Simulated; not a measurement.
Two free-standing sheets computed with a PAW code: GaSe (GaSe-type monolayer, relaxed with r2SCAN, a = 3.769 Å); Y2CF2 (MXene monolayer, relaxed with r2SCAN, a = 3.565 Å). These are one-electron levels of isolated sheets against the vacuum level; interface dipoles and quasiparticle corrections are left out. The cells were built from prototypes, so some may not be known phases; spin polarisation is off.

```csv
level,GaSe valence top (eV),GaSe conduction bottom (eV),Y2CF2 valence top (eV),Y2CF2 conduction bottom (eV)
PBE,-5.76,-3.79,-4.15,-3.01
r2SCAN,-6.04,-3.57,-4.18,-2.76
HSE06,-6.31,-3.43,-4.49,-2.57
PBE0,-6.67,-3.12,-4.84,-2.22
```

(1) Work out the band offsets of the pair with HSE06.

(2) Which type of alignment is that, and where do carriers collect?

(3) What is the lattice mismatch?

(4) Do the edges of GaSe straddle the water redox levels at pH 0, −4.44 and −5.67 eV?

## Answers

(1) Valence offset: -4.49 − (-6.31) = 1.82 eV, with Y2CF2 on top. Conduction offset: |-3.43 − (-2.57)| = 0.86 eV, with GaSe lower.

(2) Type II: holes collect in Y2CF2 and electrons in GaSe, across an interlayer gap of -3.43 − (-4.49) = 1.06 eV. All levels in the table give this type.

(3) (3.565 − 3.769)/3.769 = -5.4 %, so a stack forms a moiré pattern or strains both layers.

(4) The conduction bottom, -3.43 eV, lies 1.01 eV above H⁺/H₂, and the valence top, -6.31 eV, 0.64 eV below O₂/H₂O: yes, before overpotentials and solvation.

The runs are scalar-relativistic, without spin-orbit coupling.

Where an edge lies off the special points, it is a point of the mesh or the k point where a search put PBE's edge or least direct gap, reused for the other functionals, whose own edges may lie a little apart; PBE's own value is read along its path and can be a few hundredths of an eV high.

The meshes of the hybrids are coarse, so their gaps aren't converged to the digits shown.

For some runs the program warns that the potential is rough where the density is thin, which bears on the empty states there.

Wall time of the runs with 5 atoms in the input, where recorded: PBE band structure, 5.3 s; r2SCAN single point, 11 s; PBE relaxation, 25 s; r2SCAN relaxation, 39 s; PBE0 single point, 1.9 min; HSE06 single point, 2 min. They ran on 4 threads of Arm Neoverse V2. Launch command: `dft run input.yaml --threads 4 --pin off --max-ram 5529MiB --backend cpu --events-out ev --progress --plain --runs-dir out`. This isn't a like-for-like benchmark. The hosts were shared with other jobs. The program was a development build.
